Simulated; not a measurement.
**Pressure against volume in Ta5N**

It was reached by relaxing an invented guess, and it needn't be the stable form of this composition.

All numbers below come from DFT PBE, scalar-relativistic, plane waves, PAW. The final run on the 6-atom cell used 420 eV, a Γ-centred 14×14×14 mesh, 0.10 eV smearing and no spin polarisation.

```xyz
6
Lattice="-1.6254 1.6254 9.0940 1.6254 -1.6254 9.0940 1.6254 1.6254 -9.0940" Properties=species:S:1:pos:R:3 pbc="T T T"
Ta    0.0000    0.0000   11.1526
Ta    0.0000    0.0000    7.0353
Ta    0.0000    0.0000    0.0000
Ta    0.0000    0.0000    3.7108
Ta    0.0000    0.0000   14.4771
N     0.0000    0.0000    9.0940
```

The cell was set to several volumes, with shape and atoms relaxed at each where symmetry leaves them free. Pressure is positive in compression, and energies count from the lowest row. No row has a gap on its mesh.

```
row  V (Å³/atom)  P (GPa)  ΔE (meV/atom)
  1       14.095    36.10          193.9
  2       14.576        ?              ?
  3       15.056    15.29           43.4
  4       15.537     7.07           10.3
  5       16.018     0.00            0.0
  6       16.498    -6.11            9.4
  7       16.979   -11.37           35.8
  8       17.619   -17.22           93.4
```

Task: Find B = −V·ΔP/ΔV from rows 4 and 6 and from rows 1 and 3, and from the two its slope B′ and its value B0 at zero pressure.

Result: Rows 4 and 6 give −(15.537 + 16.498)/2 × (-6.11 − (7.07))/(16.498 − 15.537) = 219.7 GPa at a mean pressure of 0.48 GPa. Rows 1 and 3 give −(14.095 + 15.056)/2 × (15.29 − (36.10))/(15.056 − 14.095) = 315.6 GPa at a mean pressure of 25.70 GPa. So B′ = (315.6 − 219.7)/(25.70 − (0.48)) = 3.80 and B0 = 219.7 − 3.80 × (0.48) = 217.9 GPa. A third-order Birch–Murnaghan fit to all the energies gives B0 = 218.5 GPa and B′ = 4.0.

Task: Estimate the pressure and energy of row 2.

Result: From row 5, V0 = 16.018 × (1 + (0.00)/217.9) = 16.018 Å³/atom. Murnaghan's form P = (B0/B′)·[(V0/V)^B′ − 1] gives (217.9/3.80) × [(16.018/14.576)^3.80 − 1] = 24.72 GPa; the computed pressure is 24.89 GPa, so the estimate is off by -0.17 GPa. The work of compression from row 3, with the mean of the two pressures, gives ΔE = 43.4 + (24.72 + 15.29)/2 × (15.056 − 14.576)/160.2 × 1000 = 103.3 meV/atom (1 eV/Å³ = 160.2 GPa); the computed value is 103.1 meV/atom.

These runs have no spin–orbit coupling, which can matter for Ta. All volumes keep the k mesh of the relaxed cell. Symmetry constrained the relaxation, so the result can be a saddle point.

Ta5N resists compression increasingly as it shrinks: the pressure rises faster on the compressed side than it falls on the expanded side, and the energy well is correspondingly asymmetric. The coordinates describe a bcc-like tantalum stack with nitrogen in octahedral interstices of one layer, where it pushes the nearest tantalum atoms above and below apart. The stiffness probably comes mainly from the partly filled, strongly bonding Ta 5d band, with Ta d–N p covalency adding to it locally. On compression, the kinetic energy of the electrons and the overlap repulsion between cores grow faster than the bonding gain, which gives the positive B′.

The close energy estimate for row 2 owes something to cancellation: the pressure is slightly too low, while the straight-line mean overestimates the work along a convex pressure curve. The smooth curve supports a single equation of state for this structure over the computed range. It says nothing about hardness, which depends on resistance to shear and on plastic flow.

Wall times with 6 atoms in the input, where recorded: PBE cell relaxation (2 runs), 35 s to 2.3 min each; PBE fixed-volume relaxation (7 runs), 2.2 to 2.9 min each. They ran on one thread of Intel Xeon Platinum 8488C (Sapphire Rapids). Launch command: `dft run input.yaml --threads 1 --pin off --max-ram 2560MiB --backend cpu --events-out ev --progress --plain --runs-dir out`. Each time covers all that its run computed. The hosts were shared, so the times are rough. The program was a development build.
